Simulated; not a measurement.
## Energy ranking of CuOs2 structures

Computed with an electronic-structure code, DFT PBE, scalar-relativistic, plane waves, PAW. All cells share a 420 eV cutoff and Γ-centred k meshes spaced at most about 0.3 Å⁻¹ (about 0.25 or finer for metals, 2π included). No spin polarisation.

Formation energies are uncorrected and refer to the elements' standard structures at the same level.

All energies are static (0 K, no zero-point motion). The comparison covers the computed candidates alone. These runs have no spin–orbit coupling, which can matter for Os.

Invented guesses were relaxed alike, and ends that match in structure were merged. ΔE counts from the first row. Coordination counts all near atoms (those within 1.25 times the shortest distance at each site; a plus sign parts nearer from farther groups; a slash parts the counts of unlike sites). The ends were matched against large subsets of the Crystallography Open Database and the Materials Project, so a missing match doesn't prove that a structure is unreported.

| # | reached from | type and space group | atoms | Å³/atom | coordination | ΔE (meV/atom) | gap on mesh (eV) | in databases |
| --- | --- | --- | --- | --- | --- | --- | --- | --- |
| 1 | AlB2 type (P6/mmm) | P6/mmm (No. 191) | 3 | 14.3 | Cu 14, Os 11 | 0 | 0.00 | no match |
| 2 | Cu2Sb type (P4/nmm) | Cu2Sb, P4/nmm (No. 129) | 6 | 14.5 | Cu 9, Os 9/12 | 28 | 0.00 | no match |
| 3 | HfO2 type (Fm-3m) | fluorite, Fm-3m (No. 225) | 3 | 15.2 | Cu 8, Os 4+6 | 656 | 0.00 | no match |

The lowest: Space group P6/mmm (No. 191), hexagonal, a = 4.328 Å, c = 2.647 Å. Cu is surrounded by 2 Cu at 2.65 Å and 12 Os at 2.83 Å; Os has 5 Os at 2.50–2.65 Å and 6 Cu at 2.83 Å. Its energy over the elements is +0.58 eV/atom. A positive value: parting into the elements would lower its energy. An observed structure of this formula, if there is one, may be missing.

```cif
data_structure
_symmetry_space_group_name_H-M 'P6/mmm'
_symmetry_Int_Tables_number 191
_cell_length_a 4.3279
_cell_length_b 4.3279
_cell_length_c 2.6472
_cell_angle_alpha 90.000
_cell_angle_beta 90.000
_cell_angle_gamma 120.000
_cell_volume 42.94
loop_
_atom_site_label
_atom_site_type_symbol
_atom_site_symmetry_multiplicity
_atom_site_Wyckoff_symbol
_atom_site_fract_x
_atom_site_fract_y
_atom_site_fract_z
_atom_site_occupancy
Cu1 Cu 1 a 0.00000 0.00000 0.00000 1
Os1 Os 2 d 0.33333 0.66667 0.50000 1
```

The second: Space group P4/nmm (No. 129), tetragonal, a = 3.727 Å, c = 6.258 Å. Cu has 1 Os at 2.45 Å and 8 Os at 2.64–2.69 Å; Os on a site of symmetry -4m2 is surrounded by 8 Os at 2.64 Å and 4 Cu at 2.69 Å; Os on a site of symmetry 4mm is surrounded by 1 Cu at 2.45 Å, 4 Os at 2.64 Å and 4 Cu at 2.64 Å. Counting all near atoms, the first has Cu 14, Os 11 and the second has Cu 9, Os 9/12. Cells relaxed within their symmetry can be saddle points. Some structure types and database cells were kept out of the candidates from the start, so a known form may be missing.
